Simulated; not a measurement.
The calculation used DFT PBE, scalar-relativistic, plane waves, PAW. Cutoff 420 eV, Γ-centred meshes of about 0.25 Å⁻¹ or finer for metals and 0.3 Å⁻¹ for insulators (2π included), Gaussian smearing. No spin polarisation.

Temperature and zero-point effects are left out.

Two forms of Ta4H3 were relaxed alike.

1.

```yaml
crystal:
  lattice:
    - [3.48161, 0.00000, 0.00000]
    - [0.00000, 4.78792, 0.00000]
    - [0.00000, 0.00000, 4.83573]
  atoms:
    - { symbol: Ta, position: [0.24671, 0.24494, 0.75589] }
    - { symbol: Ta, position: [0.75329, 0.24494, 0.24410] }
    - { symbol: Ta, position: [0.24671, 0.75506, 0.24410] }
    - { symbol: Ta, position: [0.75329, 0.75506, 0.75589] }
    - { symbol: H, position: [0.50000, 0.50000, 0.50000] }
    - { symbol: H, position: [0.50000, 0.50000, 0.00000] }
    - { symbol: H, position: [0.00000, 0.00000, 0.50000] }
```

2.

```yaml
crystal:
  lattice:
    - [3.34205, 0.00000, 0.00000]
    - [0.00000, 3.34205, 0.00000]
    - [0.00000, 0.00000, 7.26155]
  atoms:
    - { symbol: Ta, position: [0.50000, 0.50000, 0.50000] }
    - { symbol: Ta, position: [0.00000, 0.00000, 0.25337] }
    - { symbol: Ta, position: [0.00000, 0.00000, 0.74663] }
    - { symbol: Ta, position: [0.50000, 0.50000, 0.00000] }
    - { symbol: H, position: [0.00000, 0.50000, 0.62501] }
    - { symbol: H, position: [0.50000, 0.00000, 0.37499] }
    - { symbol: H, position: [0.00000, 0.00000, 0.00000] }
```

**Question.** Which would you expect to be lower, and how large is the difference?

**Answer.** Cell 1 is lower, by 94 meV/atom. Cell 1 has space group P222 (No. 16), 11.5 Å³/atom and no gap on its mesh; cell 2 has space group P-4m2 (No. 115), 11.6 Å³/atom and no gap. Counting H atoms around Ta (those within 1.25 times the shortest such distance or 1.15 times the sum of covalent radii; a slash parts the counts of unlike sites), cell 1 has Ta 3 and cell 2 has Ta 3/4. In cell 1, Ta has 3 H at 1.91–1.95 Å and 8 Ta at 2.91–3.04 Å; around H on its first site lie 4 Ta at 1.95 Å and 2 H at 2.42 Å; around H on its second site lie 4 Ta at 1.91 Å and 2 H at 2.42 Å; 1 more site not described. In cell 2, Ta on a site of symmetry -4m2 is surrounded by 4 H at 1.90 Å and 8 Ta at 2.97 Å; around Ta on a site of symmetry 2mm lie 3 H at 1.84–1.89 Å and 8 Ta at 2.97–2.99 Å; around H on a site of symmetry 2mm lie 4 Ta at 1.89–1.90 Å; 2 more sites not described. Both come from trial cells of a structure search.

These runs have no spin–orbit coupling, which can matter for Ta. With hydrogen, zero-point motion can shift such differences by 10 meV/atom or more. With atoms moved at random, cell 1 came back. Cell 2 had no clear such test and can be a saddle point.

Wall times, where recorded: PBE cell relaxation (2 runs, 7 atoms), 47 to 95 s each on one thread; PBE phonon run, 13 min on 3 threads. They ran on Intel Xeon Platinum 8488C (Sapphire Rapids). Launch command of the longest: `dft run input.yaml --threads 3 --pin off --max-ram 7680MiB --backend cpu --events-out ev --progress --plain --runs-dir out`. Each time covers all that its run computed. The hosts were shared, and the program was a development build.
